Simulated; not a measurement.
A 10-atom cell of Sr2ZrGeO6 built on the cubic perovskite structure (relaxed group P4/mmm): a single-point calculation (r2SCAN). Cell and atoms come from a relaxation with r2SCAN.

Input file:
```yaml
crystal:
  lattice:
    - [4.0364938856, 0.0, 0.0]
    - [0.0, 4.0364938856, 0.0]
    - [0.0, 0.0, 7.8153180536]
  atoms:
    - { symbol: Sr, position: [0.0, 0.0, 0.7315881303] }
    - { symbol: Zr, position: [0.5, 0.5, 0.0] }
    - { symbol: O, position: [0.0, 0.5, 0.0] }
    - { symbol: O, position: [0.5, 0.0, 0.0] }
    - { symbol: O, position: [0.5, 0.5, 0.7314543246] }
    - { symbol: Sr, position: [0.0, 0.0, 0.2684118697] }
    - { symbol: Ge, position: [0.5, 0.5, 0.5] }
    - { symbol: O, position: [0.0, 0.5, 0.5] }
    - { symbol: O, position: [0.5, 0.0, 0.5] }
    - { symbol: O, position: [0.5, 0.5, 0.2685456754] }
kpoints:
  mp_grid: { grid: [6, 6, 4] }
  band_path:
    path:
      - [0.0, 0.0, 0.0]
      - [0.0, 0.5, 0.0]
      - [0.5, 0.5, 0.0]
      - [0.0, 0.0, 0.5]
      - [0.0, 0.5, 0.5]
      - [0.5, 0.5, 0.5]
    npoints: 1
hamiltonian:
  xc: r2scan
scf:
  occupations: { method: fixed }
  n_extra_bands: 6
output:
  forces: true
  stress: true
  eigenvalues: true
```

Command: `dft run input.yaml --threads 4 --pin off --max-ram 6451MiB --backend cpu --events-out ev --progress --plain --runs-dir out`. Wall time 5.7 s on 4 threads of Intel(R) Xeon(R) Platinum 8488C (Sapphire Rapids), with other jobs on the host; peak host memory 0.86 GiB.

The log, with set-up remarks and timings taken out:
```
scf.n_extra_bands = 6 over 41 filled bands (N_el = 82.0): the run solves 47 bands
Functional definition: r2SCAN
Crystal: 10 atoms, lattice volume = 127.337 Å³
Basis set: ecut = 500 eV, 3261 PW (Γ)
Symmetry: 16 space group operations
Space group: P4/mmm (ITA 123)
k-points: 30 of 144
Free energy (F): -19033.890848 eV
Fermi energy:    9.356915 eV
--- Forces (eV/Å), atoms counted from 1 ---
  atom   1  Sr      0.00000      0.00000      0.00128
  atom   2  Zr      0.00000      0.00000      0.00000
  atom   3  O       0.00000      0.00000      0.00000
  atom   4  O       0.00000      0.00000      0.00000
  atom   5  O       0.00000      0.00000      0.00178
  atom   6  Sr      0.00000      0.00000    -0.00128
  atom   7  Ge      0.00000      0.00000      0.00000
  atom   8  O       0.00000      0.00000      0.00000
  atom   9  O       0.00000      0.00000      0.00000
  atom  10  O       0.00000      0.00000    -0.00178
--- Stress (GPa, compression-positive) ---
        0.019105       0.000000       0.000000
        0.000000       0.019105       0.000000
        0.000000       0.000000       0.001619
  P = ⅓ Tr σ = 0.0133 GPa (0.133 kbar)
```

Levels at the listed points, from bands.tsv (eV from the Fermi energy, bands near the gap, counted from 0):
```tsv
# k_distance	band_36	band_37	band_38	band_39	band_40	band_41	band_42	band_43	band_44
# fermi_ev = 9.356915
# [0, 0, 0] at k_distance = 0.000000
# [0, 0.5, 0] at k_distance = 0.778297
# [0.5, 0.5, 0] at k_distance = 1.556595
# [0, 0, 0.5] at k_distance = 2.728380
# [0, 0.5, 0.5] at k_distance = 3.506677
# [0.5, 0.5, 0.5] at k_distance = 4.284975
# levels_relative_to = fermi_ev
0.000	-0.821	-0.821	-0.806	-0.400	-0.400	2.879	4.062	4.655	4.655
0.778	-1.506	-1.474	-1.010	-0.576	-0.049	5.007	5.650	6.669	7.013
1.557	-1.239	-0.130	-0.033	0.000	0.000	6.543	6.543	7.121	7.121
2.728	-1.403	-0.846	-0.846	-0.438	-0.438	3.972	4.069	4.841	4.841
3.507	-1.221	-1.159	-1.022	-0.637	-0.241	5.060	6.511	6.663	6.708
4.285	-1.143	-0.403	-0.403	-0.096	-0.068	6.473	6.473	7.188	7.776
```
In order the rows are Γ, X, M, Z, R, A.

r2SCAN gives an indirect gap of 2.88 eV, from M to Γ; the least direct gap is 3.28 eV at Γ. The gap is the least over the mesh and the extra points. The mean stress is close to zero (0.01 GPa).

All values are calculated for a non-magnetic cell, which may be hypothetical.

Spin-orbit coupling is left out.
